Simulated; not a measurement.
A run that asked for the observables at the nuclei.

```yaml
crystal:
  lattice:
    - [0.0, 8.209451139, 8.209451139]
    - [8.209451139, 0.0, 8.209451139]
    - [8.209451139, 8.209451139, 0.0]
  atoms:
    - { symbol: "Y", position: [0.0, 0.0, 0.0] }
    - { symbol: Al, position: [-0.0001856212, -0.0001856212, 0.3371838421] }
    - { symbol: Al, position: [-0.0001856212, -0.0001856212, 0.6631874002] }
    - { symbol: Al, position: [-0.0001856212, 0.3371838421, -0.0001856212] }
    - { symbol: Al, position: [-0.0002439064, 0.3334146355, 0.3334146355] }
    - { symbol: Al, position: [-0.0001856212, 0.3371838421, 0.6631874002] }
    - { symbol: Al, position: [-0.0001856212, 0.6631874002, -0.0001856212] }
    - { symbol: Al, position: [-0.0001856212, 0.6631874002, 0.3371838421] }
    - { symbol: Al, position: [0.0001446414, 0.6666184528, 0.6666184528] }
    - { symbol: Al, position: [0.3371838421, -0.0001856212, -0.0001856212] }
    - { symbol: Al, position: [0.3334146355, -0.0002439064, 0.3334146355] }
    - { symbol: Al, position: [0.3371838421, -0.0001856212, 0.6631874002] }
    - { symbol: Al, position: [0.3334146355, 0.3334146355, -0.0002439064] }
    - { symbol: Al, position: [0.3334146355, 0.3334146355, 0.3334146355] }
    - { symbol: Al, position: [0.3333517731, 0.3333517731, 0.6666482269] }
    - { symbol: Al, position: [0.3371838421, 0.6631874002, -0.0001856212] }
    - { symbol: Al, position: [0.3333517731, 0.6666482269, 0.3333517731] }
    - { symbol: Al, position: [0.3333517731, 0.6666482269, 0.6666482269] }
    - { symbol: Al, position: [0.6631874002, -0.0001856212, -0.0001856212] }
    - { symbol: Al, position: [0.6631874002, -0.0001856212, 0.3371838421] }
    - { symbol: Al, position: [0.6666184528, 0.0001446414, 0.6666184528] }
    - { symbol: Al, position: [0.6631874002, 0.3371838421, -0.0001856212] }
    - { symbol: Al, position: [0.6666482269, 0.3333517731, 0.3333517731] }
    - { symbol: Al, position: [0.6666482269, 0.3333517731, 0.6666482269] }
    - { symbol: Al, position: [0.6666184528, 0.6666184528, 0.0001446414] }
    - { symbol: Al, position: [0.6666482269, 0.6666482269, 0.3333517731] }
    - { symbol: Al, position: [0.6666184528, 0.6666184528, 0.6666184528] }
    - { symbol: P, position: [0.0921132892, 0.0921132892, 0.0921132892] }
    - { symbol: P, position: [0.0836335003, 0.0836335003, 0.4163664997] }
    - { symbol: P, position: [0.0921132892, 0.0921132892, 0.7236601323] }
    - { symbol: P, position: [0.0836335003, 0.4163664997, 0.0836335003] }
    - { symbol: P, position: [0.0836335003, 0.4163664997, 0.4163664997] }
    - { symbol: P, position: [0.0832775701, 0.4167382174, 0.7499921063] }
    - { symbol: P, position: [0.0921132892, 0.7236601323, 0.0921132892] }
    - { symbol: P, position: [0.0832775701, 0.7499921063, 0.4167382174] }
    - { symbol: P, position: [0.0832775701, 0.7499921063, 0.7499921063] }
    - { symbol: P, position: [0.4163664997, 0.0836335003, 0.0836335003] }
    - { symbol: P, position: [0.4163664997, 0.0836335003, 0.4163664997] }
    - { symbol: P, position: [0.4167382174, 0.0832775701, 0.7499921063] }
    - { symbol: P, position: [0.4163664997, 0.4163664997, 0.0836335003] }
    - { symbol: P, position: [0.4167076112, 0.4167076112, 0.4167076112] }
    - { symbol: P, position: [0.4167076112, 0.4167076112, 0.7498771665] }
    - { symbol: P, position: [0.4167382174, 0.7499921063, 0.0832775701] }
    - { symbol: P, position: [0.4167076112, 0.7498771665, 0.4167076112] }
    - { symbol: P, position: [0.4167382174, 0.7499921063, 0.7499921063] }
    - { symbol: P, position: [0.7236601323, 0.0921132892, 0.0921132892] }
    - { symbol: P, position: [0.7499921063, 0.0832775701, 0.4167382174] }
    - { symbol: P, position: [0.7499921063, 0.0832775701, 0.7499921063] }
    - { symbol: P, position: [0.7499921063, 0.4167382174, 0.0832775701] }
    - { symbol: P, position: [0.7498771665, 0.4167076112, 0.4167076112] }
    - { symbol: P, position: [0.7499921063, 0.4167382174, 0.7499921063] }
    - { symbol: P, position: [0.7499921063, 0.7499921063, 0.0832775701] }
    - { symbol: P, position: [0.7499921063, 0.7499921063, 0.4167382174] }
    - { symbol: P, position: [0.75, 0.75, 0.75] }
kpoints:
  mp_grid: { grid: [2, 2, 2] }
scf:
  occupations: { method: fermi_dirac, width: 0.01 }
hamiltonian:
  xc: r2scan
  pseudopotentials: { kind: paw }
output:
  forces: true
  stress: true
  populations: true
  efg: { quadrupole_moments_barn: { Al: 0.1466 }, contact_densities: true }
```

```sh
dft run input.yaml --threads 1 --pin off --max-ram 3072MiB --backend cpu --events-out ev --progress --plain --runs-dir out
```

Q: How does the run end?

A: It stops for lack of memory under the cap. The program says:

```
memory limit exceeded: the `energy derivatives` phase needs 3.13 GiB against the run's memory maximum of 3.00 GiB; largest carriers: converged xc re-evaluation 1.08 GiB, ion tables 0.94 GiB, unmodelled-tail allowance 0.28 GiB, density mixer 0.21 GiB, wavefunctions 0.21 GiB …
```

Timing: the run behind this (54 atoms in its input) lasted 4.1 s of wall time on one thread of Arm Neoverse V1. The host was shared, and the program was a development build.
